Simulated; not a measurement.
## Is this Sn5GeTe6 structure stable?

The cell was found from a structure generator's guess, not taken from experiment.

All numbers below come from DFT PBE, scalar-relativistic, plane waves, PAW. Cutoff 420 eV, Γ-centred 8×8×2 mesh (12-atom cell), Gaussian smearing of 0.01 eV, no spin polarisation.

```
CELL_PARAMETERS angstrom
4.57842 0.00000 0.00000
0.00000 4.47185 0.00000
-0.38836 0.00000 19.12138
ATOMIC_POSITIONS crystal
Sn 0.97955 0.50000 0.33550
Sn 0.47276 0.00000 0.16593
Sn 0.49125 0.00000 0.83663
Sn 0.99011 0.50000 0.67319
Sn 0.48676 0.00000 0.50166
Ge 0.94403 0.50000 0.00530
Te 0.00853 0.50000 0.15680
Te 0.54210 0.00000 0.99846
Te 0.02762 0.50000 0.83540
Te 0.52392 0.00000 0.66471
Te 0.01925 0.50000 0.49676
Te 0.51412 0.00000 0.32967
```

The zero of energy is the elements' standard structures at the same level; no fitted shifts are applied. The references include grey tin.

Problem. These tests were run: energy against the elements; phonons at Γ. What do they show?

Solution.

```tsv
test	result
energy against the elements	−0.247 eV/atom
phonons at Γ	lowest optical mode 21 cm⁻¹
```

It fails none of these tests. Whether a mixture of other phases lies lower isn't tested here. Phonons away from Γ weren't computed.

These runs have no spin–orbit coupling, which can matter for Te. The reference form of Te is held partly by dispersion forces, which this level lacks. The run for the phonons used an 8×8×2 k mesh.

Wall time of the runs, where recorded: PBE single point (12 atoms), 4.5 s; PBE cell relaxation (2 runs, 12 atoms), 77 to 98 s each; PBE phonon run, 25 min. They ran on 4 threads of Intel Xeon 6975P-C (Granite Rapids). The times give a sense of scale, and aren't a controlled comparison. The hosts were shared, and the program was a development build.
